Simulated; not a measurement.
# Band structure of S

```yaml
crystal:
  lattice:
    - [2.58029, 0.00000, 0.00000]
    - [0.00000, 2.58029, 0.00000]
    - [0.00000, 0.00000, 2.58029]
  atoms:
    - { symbol: S, position: [0.00000, 0.00000, 0.00000] }
```

The structure comes from a relaxation in the same program, started in the sc type, and has space group Pm-3m. Whether it is a known phase or the ground state wasn't checked.

These are results of DFT, r2SCAN, all-electron LAPW, scalar-relativistic, not measurements.

Sampling and basis: a Γ-centred 16×16×16 k mesh, Fermi–Dirac smearing of 0.08 eV, basis error target 1 meV/atom, no spin polarisation.

Points in fractions of the reciprocal vectors of this cell: Γ (0, 0, 0), X (0, 0.5, 0), M (0.5, 0.5, 0), R (0.5, 0.5, 0.5). The path joins them by straight lines in the order Γ–X–M–Γ–R–X–R–M; legs that retrace an earlier one aren't tabulated. Energies are in eV from the Fermi level.

(1) Is there a gap?

(2) List the levels between -5 and 5 eV at the symmetry points.

Answers

(1) none: bands cross the Fermi level, a metal.

(2) 
Γ: 1.63 (×3)
X: 3.25 (×2)
M: 3.00, 4.70
R: -4.00 (×3)

The run behind this took 4.3 s on one thread (processor not recorded). The program was a development build.
